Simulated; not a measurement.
Computed with DFT PBE, scalar-relativistic, plane waves, PAW. All cells share a 420 eV cutoff and Γ-centred k meshes spaced at most about 0.3 Å⁻¹ (about 0.25 or finer for metals, 2π included). No spin polarisation.

All energies are static (0 K, no zero-point motion).

Two forms of Ti3AlN4 were relaxed alike.

A.

Space group P-43m (No. 215). a = 4.557 Å, b = 4.557 Å, c = 4.557 Å, α = 90.00°, β = 90.00°, γ = 90.00°
```json
{"atom": "Ti", "site": "3d", "symmetry": "-42.m", "x": "0.5000", "y": "0.0000", "z": "0.0000"}
{"atom": "Al", "site": "1b", "symmetry": "-43m", "x": "0.5000", "y": "0.5000", "z": "0.5000"}
{"atom": "N", "site": "4e", "symmetry": ".3m", "x": "0.7439", "y": "0.2561", "z": "0.7439"}
```

B.

Space group P4/mmm (No. 123). a = 2.974 Å, b = 2.974 Å, c = 8.463 Å, α = 90.00°, β = 90.00°, γ = 90.00°
```csv
atom,site,symmetry,x,y,z
Ti,1a,4/mmm,0.0000,0.0000,0.0000
Ti,2h,4mm,0.5000,0.5000,0.2427
Al,1b,4/mmm,0.0000,0.0000,0.5000
N,2g,4mm,0.0000,0.0000,0.2596
N,1d,4/mmm,0.5000,0.5000,0.5000
N,1c,4/mmm,0.5000,0.5000,0.0000
```

Question: Which form is favoured at zero pressure, and by what margin per atom?

Answer: B is lower, by 271 meV/atom. A has Ti and Al ordered on zinc blende sites, space group P-43m (No. 215), 11.8 Å³/atom and no gap on its mesh; B has Ti and Al ordered on rock salt sites, space group P4/mmm (No. 123), 9.4 Å³/atom and no gap. Counting N atoms around Al and Ti (those within 1.25 times the shortest such distance or 1.15 times the sum of covalent radii), A has Ti 4, Al 4 and B has Ti 6, Al 6. The denser one is the lower, and pressure would at first widen the difference. In A, around Ti lie 4 N at 1.99 Å; around Al lie 4 N at 1.92 Å; N has 1 Al at 1.92 Å and 3 Ti at 1.99 Å. In B, Ti on a site of symmetry 4/mmm is surrounded by 6 N at 2.10–2.20 Å and 12 Ti at 2.94–2.97 Å; around Al lie 6 N at 2.03–2.10 Å, 4 Al at 2.97 Å and 8 Ti at 3.03 Å; N on a site of symmetry 4mm is surrounded by 1 Al at 2.03 Å and 5 Ti at 2.11–2.20 Å; 3 more sites not described. Both come from invented guesses.

Cells relaxed within their symmetry can be saddle points.
